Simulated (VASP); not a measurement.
# BAs: G0W0 on PBE

BAs, F-43m (no. 216), 2 atoms in the cell. PBE, GW; PAW potentials As_GW, B_GW (PBE set).

GW scheme: G0W0; Iterations: 1; Orbital cutoff (eV): 350; Response cutoff (eV): 300; Empty bands, in units of the plane waves under the response cutoff: 0.8; Frequency points: 32.

## Input

INCAR.step1:
```
SYSTEM = BAs
PREC = Accurate
ENCUT = 350
ISMEAR = 0
SIGMA = 0.05
LASPH = .TRUE.
LREAL = .FALSE.
GGA = PE
ALGO = Normal
EDIFF = 1E-8
NELM = 150
LWAVE = .TRUE.
LCHARG = .FALSE.
```

INCAR.step2, as INCAR.step1 but for:
```
- ALGO = Normal
- NELM = 150
+ ALGO = Exact
+ NELM = 1
+ ISTART = 1
+ NBANDS = 260
+ LOPTICS = .TRUE.
```

INCAR.step3:
```
SYSTEM = BAs
PREC = Accurate
ENCUT = 350
ISMEAR = 0
SIGMA = 0.05
LASPH = .TRUE.
LREAL = .FALSE.
GGA = PE
ALGO = EVGW0
NBANDS = 260
NBANDSGW = 8
ENCUTGW = 300
NOMEGA = 32
PRECFOCK = Normal
ISTART = 1
LWAVE = .FALSE.
LCHARG = .FALSE.
NELMGW = 1
```

KPOINTS:
```
Automatic mesh
0
Gamma
  6 6 6
  0 0 0
```

POSCAR:
```
BAs
1.0
    0.0000000000      2.3885000000      2.3885000000
    2.3885000000      0.0000000000      2.3885000000
    2.3885000000      2.3885000000      0.0000000000
As B
1 1
Direct
    0.7500000000      0.7500000000      0.7500000000
    0.0000000000      0.0000000000      0.0000000000
```

Commands (each step's output is kept before the next begins):
```
cat potpaw_PBE.64/As_GW/POTCAR potpaw_PBE.64/B_GW/POTCAR > POTCAR
cp INCAR.step1 INCAR
mpirun -np 4 vasp_std > vasp.out
cp INCAR.step2 INCAR
mpirun -np 4 vasp_std > vasp.out
cp INCAR.step3 INCAR
mpirun -np 4 vasp_std > vasp.out
```

## Result

- Quasiparticle gap on the mesh (eV): 1.93
- Gap of the starting point on the mesh (eV): 1.27
- Quasiparticle gap at the zone centre (eV): 4.14
- Starting gap at the zone centre (eV): 3.27
- Correction of the gap between the band edges on the mesh (eV): 0.66
- Shift of the valence top (eV): -0.72
- Shift of the conduction bottom (eV): -0.06
- Z of the valence top at the zone centre: 0.78

Levels near the gap:

| k point | band | start (eV) | quasiparticle (eV) |
|---|---|---|---|
| 0 0 0 | 1 | -9.24 | -10.23 |
| 0 0 0 | 2 | 6.17 | 5.45 |
| 0 0 0 | 3 | 6.17 | 5.45 |
| 0 0 0 | 4 | 6.17 | 5.45 |
| 0 0 0 | 5 | 9.44 | 9.59 |
| 0 0 0 | 6 | 9.44 | 9.59 |
| 0 0 0 | 7 | 9.44 | 9.59 |
| 0 0 0 | 8 | 10.83 | 11.19 |
| 0.3333 0.3333 0 | 1 | -6.89 | -7.82 |
| 0.3333 0.3333 0 | 2 | 0.22 | -0.68 |
| 0.3333 0.3333 0 | 3 | 2.71 | 1.86 |
| 0.3333 0.3333 0 | 4 | 2.71 | 1.86 |
| 0.3333 0.3333 0 | 5 | 7.44 | 7.38 |
| 0.3333 0.3333 0 | 6 | 9.29 | 9.26 |
| 0.3333 0.3333 0 | 7 | 15.31 | 15.57 |
| 0.3333 0.3333 0 | 8 | 15.31 | 15.57 |

VASP 6.6.1 took 154 s on 4 cores (Intel Xeon 6975P-C (Granite Rapids)), a shared host.
